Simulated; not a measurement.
Two states of VO

```
CELL_PARAMETERS angstrom
4.41208 2.20604 2.20604
2.20604 4.41208 2.20604
2.20604 2.20604 4.41208
ATOMIC_POSITIONS crystal
V 0.00000 0.00000 0.00000
V 0.50000 0.50000 0.50000
O 0.25000 0.25000 0.25000
O 0.75000 0.75000 0.75000
```

Level: PBE, with U_eff = 6.09 eV on V d (all-electron-ortho-atomic projectors); 420 eV; 7×7×7 Γ-centred mesh; fermi-dirac occupations (width 0.0481 eV); the program, fixed geometry.

State A: V1 up, V2 up (collinear spin). State B: V1 up, V2 down (collinear spin).

Q: Which state is lower, and how do they differ?

A: State B is lower by 66.7 meV an atom at zero smearing.

```
state  free energy (meV/atom)  largest moment in a small sphere (μB)  net moment (μB/cell)  gap on mesh (eV)  pressure (GPa)  largest force (eV/Å)
    A                    66.7                                   2.35                  6.00              2.28            10.2                  0.00
    B                     0.0                                   2.33                  0.00              3.21             7.1                  0.00
```

Origin: a known structure type with other elements, at an estimated volume, so it need not be a known compound. Caveats: an odd or shifted mesh can miss the band edges, so this level's true gap may be smaller; atoms or cell far from equilibrium.

Time and hardware: of two timed runs behind this (inputs of 4 atoms), the shorter took 30 s of wall time and the longer 35 s, on one thread (processor not recorded). The program was a development build.
